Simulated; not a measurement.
Formation energy of LaSe (rocksalt structure)

Computed with an electronic-structure code (plane waves, PAW, 420 eV cutoff): PBEsol, scalar-relativistic, no spin polarisation, Γ-centred 10×10×10 mesh, 0.05 eV Gaussian smearing; PAW files: the program's generated set soft_2.

The start was a prototype's sites filled with these elements; the Crystallography Open Database holds the compound in this structure.

Symmetry: Fm-3m, No. 225, cubic system. The conventional cell has a = 6.020 Å, b = 6.020 Å, c = 6.020 Å, α = 90.00°, β = 90.00°, γ = 90.00°. La (site symmetry m-3m) has 6 Se at 3.01 Å as nearest neighbours. Around Se (site symmetry m-3m) lie 6 La at 3.01 Å. (Shells end 15 % past the nearest neighbour.)

The elements were computed in their standard states with the same datasets, cutoff and functional. Total energies depend on the potentials used, so only differences within one code and one set of settings carry meaning.

Energy of the relaxed cell (2 atoms, smearing extrapolated to zero): -11589.537 eV. Elements, in eV/atom: La -6161.275, Se -5424.207.

Task: What is the formation energy?

Result: [-11589.537 − (1 × -6161.275 + 1 × -5424.207)] / 2 = -2.03 eV/atom, or -196 kJ per mole of atoms.

The value is for 0 K, without zero-point energy. Uncorrected semilocal values for oxides, chalcogenides and halides often miss by tenths of an eV an atom. A negative value shows stability against the elements alone, not against other compounds or structures.

The calculation's cell holds 27 valence electrons, an odd number. Without magnetic order each band takes two, so one stays part-filled and the crystal must be a metal. (Only strong correlation, outside this picture, could make a Mott insulator of it.) A formal count (La³⁺, Se²⁻) leaves 1 electron a formula unit beyond the anions' closed shells. It goes into the bands above the anion p states, which fits the metal found.

Spin–orbit coupling, which matters for such heavy elements, is left out. Spin polarisation wasn't tried.

Time and hardware: the PBEsol single point behind this (2 atoms in its input) took 5.3 s of wall time on 4 threads of Arm Neoverse N1, with a peak memory of 0.43 GiB. The command was `dft run input.yaml --threads 4 --pin off --max-ram 4096MiB --backend cpu --events-out ev --progress --plain --runs-dir out`. The host was shared, so the time is rough. The program was a development build.
